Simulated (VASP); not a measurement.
# BaS: relaxed cell and band gap

BaS, Fm-3m (no. 225), 2 atoms in the cell. MVS (libxc); PAW potentials Ba_sv, S (PBE set).

## Input

INCAR.step1:
```
PREC     = Accurate       # precision mode
ENCUT    = 600            # plane-wave cutoff, eV
EDIFF    = 1E-5           # SCF threshold, eV
ISMEAR   = 0              # smearing method
SIGMA    = 0.02           # smearing width, eV
LREAL    = False          # projectors in reciprocal space
LASPH    = True           # aspherical terms in the spheres
GGA_COMPAT= False        
ALGO     = Normal         # electronic algorithm
NELM     = 150            # most SCF steps
ISIF     = 2              # what is computed and relaxed
LWAVE    = True           # write WAVECAR
LCHARG   = False          # write CHGCAR
GGA      = PE             # functional
KPAR     = 2             
```

INCAR.step2, as INCAR.step1 but for:
```
- EDIFF = 1E-5
- ISIF = 2
- LWAVE = True
- GGA = PE
+ EDIFF = 1E-7
+ ISIF = 3
+ LWAVE = False
+ METAGGA = LIBXC
+ LIBXC1 = MGGA_X_MVS
+ LIBXC2 = GGA_C_REGTPSS
+ LMIXTAU = True
+ IBRION = 2
+ EDIFFG = -0.005
+ NSW = 60
+ ISTART = 1
```

INCAR.step3, as INCAR.step2 but for:
```
- NSW = 60
- ISTART = 1
+ NSW = 40
```

INCAR.step4, as INCAR.step3 but for:
```
- ISIF = 3
- IBRION = 2
- EDIFFG = -0.005
- NSW = 40
+ ISIF = 2
+ NBANDS = 15
```

KPOINTS:
```
k-points
0
Gamma
  6 6 6
```

KPOINTS_OPT:
```
path GXWKGLUWLK,UX
8
line-mode
reciprocal
 0.0000000000  0.0000000000  0.0000000000  G
 0.5000000000  0.0000000000  0.5000000000  X

 0.5000000000  0.0000000000  0.5000000000  X
 0.5000000000  0.2500000000  0.7500000000  W

 0.5000000000  0.2500000000  0.7500000000  W
 0.3750000000  0.3750000000  0.7500000000  K

 0.3750000000  0.3750000000  0.7500000000  K
 0.0000000000  0.0000000000  0.0000000000  G

 0.0000000000  0.0000000000  0.0000000000  G
 0.5000000000  0.5000000000  0.5000000000  L

 0.5000000000  0.5000000000  0.5000000000  L
 0.6250000000  0.2500000000  0.6250000000  U

 0.6250000000  0.2500000000  0.6250000000  U
 0.5000000000  0.2500000000  0.7500000000  W

 0.5000000000  0.2500000000  0.7500000000  W
 0.5000000000  0.5000000000  0.5000000000  L

 0.5000000000  0.5000000000  0.5000000000  L
 0.3750000000  0.3750000000  0.7500000000  K

 0.6250000000  0.2500000000  0.6250000000  U
 0.5000000000  0.0000000000  0.5000000000  X
```

POSCAR.step1:
```
BaS
1.0
    0.0000000000      3.1937500000      3.1937500000
    3.1937500000      0.0000000000      3.1937500000
    3.1937500000      3.1937500000      0.0000000000
Ba S
1 1
Direct
    0.0000000000      0.0000000000      0.0000000000
    0.5000000000      0.5000000000      0.5000000000
```

Commands (each step's output is kept before the next begins):
```
cat potpaw_PBE.64/Ba_sv/POTCAR potpaw_PBE.64/S/POTCAR > POTCAR
cp INCAR.step1 INCAR
cp POSCAR.step1 POSCAR
mpirun -np 2 vasp_std > vasp.out
cp INCAR.step2 INCAR
mpirun -np 2 vasp_std > vasp.out
cp CONTCAR POSCAR
rm WAVECAR CHG
cp INCAR.step3 INCAR
mpirun -np 2 vasp_std > vasp.out
cp CONTCAR POSCAR
rm WAVECAR CHG
cp INCAR.step4 INCAR
mpirun -np 2 vasp_std > vasp.out
```

## Result

- Volume (Å³/atom): 33.06
- Change from the starting volume (fraction): 0.015
- Gap, path and mesh (eV): 2.74

Cell before and after relaxation:

|  | a (Å) | b (Å) | c (Å) | α (°) | β (°) | γ (°) |
|---|---|---|---|---|---|---|
| start | 4.517 | 4.517 | 4.517 | 60.00 | 60.00 | 60.00 |
| relaxed | 4.539 | 4.539 | 4.539 | 60.00 | 60.00 | 60.00 |

Limits: Spin-orbit coupling is left out, and with elements this heavy it changes the gap.

VASP 6.6.1 took 346 s on 2 cores (AMD EPYC 7R13 (Zen 3)), a shared host.
